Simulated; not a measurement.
All numbers below come from an electronic-structure code, DFT PBE, scalar-relativistic, plane waves, PAW. All cells share a 420 eV cutoff and Γ-centred k meshes spaced at most about 0.3 Å⁻¹ (about 0.25 or finer for metals, 2π included). No spin polarisation.

These are static total energies at zero pressure.

**Question.** Order these relaxed structures of Y3Zr2F by energy, lowest first, with the energy over the lowest of them.
1. Space group P6/mmm (No. 191), hexagonal, a = 6.511 Å, c = 6.787 Å. Y is surrounded by 4 Y at 3.26 Å and 4 Zr at 3.51 Å; Zr has 1 F at 2.09 Å, 1 Zr at 2.60 Å and 6 Y at 3.51 Å; F has 2 Zr at 2.09 Å.
2. Space group I4/mmm (No. 139), tetragonal, a = 5.809 Å, c = 11.108 Å. Around Y on a site of symmetry 4mm lie 1 F at 2.08 Å, 4 Zr at 2.99 Å, 1 Y at 3.47 Å and 5 Y at 4.16–4.34 Å; Y on a site of symmetry 4/mmm has 2 Y at 3.47 Å and 8 Zr at 4.02 Å; Zr has 4 Y at 2.99 Å; F is surrounded by 2 Y at 2.08 Å.

**Answer.** 2 (0 meV/atom), 1 (76 meV/atom). Counting Y or Zr atoms around F (for each partner element, those within 1.25 times its shortest distance or 1.15 times the sum of covalent radii, where it is the nearest in units of that sum or under 1.3): cell 2 has F 2; cell 1 has F 2. Both come from invented guesses. The lowest form computed isn't among them: it has space group R-3m (No. 166), 24.8 Å³/atom and lies 0.52 eV/atom below the best shown. Even the lowest of the cells shown lies +0.05 eV/atom against the elements.

Cells relaxed within their symmetry can be saddle points. Some candidate types were left out of the draw beforehand, so a known form may be missing.
